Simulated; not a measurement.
The calculation used DFT PBE, scalar-relativistic, plane waves, PAW. Settings: cutoff 420 eV, Γ-centred meshes spaced at most about 0.3 Å⁻¹, and about 0.25 Å⁻¹ or finer for metals (2π included), Gaussian smearing. No spin polarisation.

Temperature and zero-point effects are left out.

Two forms of Y₂Si₃O were relaxed alike.

A.

```
CELL_PARAMETERS angstrom
3.96294 0.00000 0.00000
-1.98147 3.43201 0.00000
0.00000 0.00000 7.85735
ATOMIC_POSITIONS crystal
Y 0.33333 0.66667 0.24712
Y 0.33333 0.66667 0.75288
Si 0.66667 0.33333 0.50000
Si 0.00000 0.00000 0.00000
Si 0.00000 0.00000 0.50000
O 0.66667 0.33333 0.00000
```

B.

```
CELL_PARAMETERS angstrom
3.40455 0.00000 0.00000
0.00000 3.40455 0.00000
0.00000 0.00000 9.34075
ATOMIC_POSITIONS crystal
Y 0.00000 0.50000 0.75768
Y 0.50000 0.00000 0.24232
Si 0.50000 0.50000 0.00000
Si 0.00000 0.50000 0.44990
Si 0.50000 0.00000 0.55010
O 0.00000 0.00000 0.00000
```

Problem. Which is lower in energy, and by how much?

Solution. A is lower, by 116 meV/atom. A has space group P-6m2 (No. 187), 17.8 Å³/atom and no gap on its mesh; B has space group P-4m2 (No. 115), 18.0 Å³/atom and no gap. The shortest distance is 2.29 Å (Si–O and Si–Si) in A and 2.41 Å (Si–O) in B. A holds Si–Si nets (shortest 2.29 Å); in B the shortest Si–Si distance is 2.58 Å, near bonding range too. In A, Y is surrounded by 3 O at 3.00 Å and 9 Si at 3.00–3.03 Å; Si on its first site has 3 Si at 2.29 Å and 6 Y at 3.03 Å; O is surrounded by 3 Si at 2.29 Å and 6 Y at 3.00 Å; 2 more sites not described. In B, Y has 2 O at 2.83 Å, 3 Si at 2.83–2.87 Å, 4 Si at 3.09 Å and 4 Y at 3.40 Å; Si on a site of symmetry -4m2 is surrounded by 4 O at 2.41 Å and 4 Y at 2.83 Å; O is surrounded by 4 Si at 2.41 Å and 4 Y at 2.83 Å; 1 more site not described. Both come from invented guesses. The lowest form computed isn't among them: it has space group C2/m (No. 12), 19.8 Å³/atom and lies 0.45 eV/atom below the best shown.

Cells relaxed within their symmetry can be saddle points. Some structure types and database cells were kept out of the candidates from the start, so a known form may be missing.
